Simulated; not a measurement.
# Al2InAs3: the band gap up the ladder of functionals

The task here is to estimate one member of a computed series from the others.

Code: an electronic-structure code. PAW datasets, plane waves. (Calculated; spin-unpolarised; the phase may be known or hypothetical.)

## The system as given

The cell was relaxed beforehand with r2SCAN.

It is tetragonal, I-4m2 (No. 119); a = 4.109 Å, c = 17.482 Å in the conventional setting, 24.60 Å³ an atom. Near Al stand 4 As at 2.47–2.48 Å; near As stand 4 Al at 2.48 Å; near As stand 2 Al at 2.47 Å and 2 In at 2.61 Å; near In stand 4 As at 2.61 Å.

The structure in full:

```cif
data_structure
_symmetry_space_group_name_H-M 'I-4m2'
_symmetry_Int_Tables_number 119
_cell_length_a 4.1092
_cell_length_b 4.1092
_cell_length_c 17.4817
_cell_angle_alpha 90.000
_cell_angle_beta 90.000
_cell_angle_gamma 90.000
_cell_volume 295.19
loop_
_atom_site_label
_atom_site_type_symbol
_atom_site_symmetry_multiplicity
_atom_site_Wyckoff_symbol
_atom_site_fract_x
_atom_site_fract_y
_atom_site_fract_z
_atom_site_occupancy
Al1 Al 4 e 0.50000 0.50000 0.32946 1
As1 As 2 d 0.50000 0.00000 0.25000 1
As2 As 4 f 0.00000 0.50000 0.09249 1
In1 In 2 b 0.50000 0.50000 0.00000 1
```

Set-up of the first run:

Contents of input.yaml:

```yaml
crystal:
  lattice:
    - [-2.0546128045, 2.0546128045, 8.7408399623]
    - [2.0546128045, -2.0546128045, 8.7408399623]
    - [2.0546128045, 2.0546128045, -8.7408399623]
  atoms:
    - { symbol: Al, position: [0.8294648631, 0.8294648631, 0.0] }
    - { symbol: As, position: [0.25, 0.75, 0.5] }
    - { symbol: Al, position: [0.1705351369, 0.1705351369, 0.0] }
    - { symbol: As, position: [0.592494227, 0.092494227, 0.5] }
    - { symbol: In, position: [0.5, 0.5, 0.0] }
    - { symbol: As, position: [0.907505773, 0.407505773, 0.5] }
kpoints:
  mp_grid: { grid: [8, 8, 8] }
  band_path:
    path:
      - [[0.0, 0.0, 0.0], [1.041814481448e-17, -1.041814481448e-17, 0.5], [0.25, 0.25, 0.25], [-1.771949822187e-17, 0.5, 1.771949822187e-17], [0.0, 0.0, 0.0], [0.5, 0.5, -0.5], [0.2638131793873, 0.7361868206127, -0.2638131793873]]
      - [[-0.2638131793873, 0.2638131793873, 0.2638131793873], [0.0, 0.0, 0.0]]
      - [[1.041814481448e-17, -1.041814481448e-17, 0.5], [-0.02762635877457, 0.02762635877457, 0.5]]
      - [[0.5, 0.5, -0.02762635877457], [0.5, 0.5, -0.5]]
    npoints: 10
hamiltonian:
  xc: pbe
scf:
  occupations: { method: fermi_dirac, width: 0.02 }
  n_extra_bands: 5
output:
  forces: true
  stress: true
  eigenvalues: true
  write_density: true
  write_potential: true
  elf: true
  volumetric_format: npy
```

Started as:

```bash
dft run input.yaml --threads 4 --pin off --max-ram 6451MiB --backend cpu --events-out ev --progress --plain --runs-dir out
```

Steps of the session up to this table: PBE bands along the symmetry lines; r2SCAN at the same geometry; HSE06; Single point with PBE+SOC; PBE0 at the same geometry.

One table of the session follows, with a row left open; its other results are not shown here.

```
  level  gap (eV)
    PBE      1.04
 r2SCAN      1.58
  HSE06      1.85
PBE+SOC         ?
   PBE0      2.44
```

Estimate the missing values for PBE+SOC.

As computed: gap (eV): 0.94. In the column «gap (eV)» it is the lowest.

Meshes: PBE 8×8×8, r2SCAN 8×8×8, HSE06 6×6×6, PBE+SOC 8×8×8, PBE0 6×6×6

What this shows: PBE+SOC gives the least gap, 0.94 eV, and PBE0 the largest, 2.44 eV. Against HSE06, PBE is short by 0.81 eV, at 56 % of it, and r2SCAN 85 %. PBE0 lies 0.59 eV above HSE06, which differs from it by screening the long-range exchange.

Limits of these values: Warnings in the runs' records: stress scf threshold loose, stress exchange threshold loose.

Timing: 5 timed runs behind this (inputs of 6 atoms) needed 15 s to 7.9 min of wall time each (median 64 s), on 4 threads of Arm Neoverse V2. Among them: PBE band structure, 15 s; r2SCAN single point, 22 s; HSE06 single point, 7.4 min; PBE0 single point, 7.9 min. This isn't a like-for-like benchmark. The hosts were shared, so the times are rough. The program was a development build.
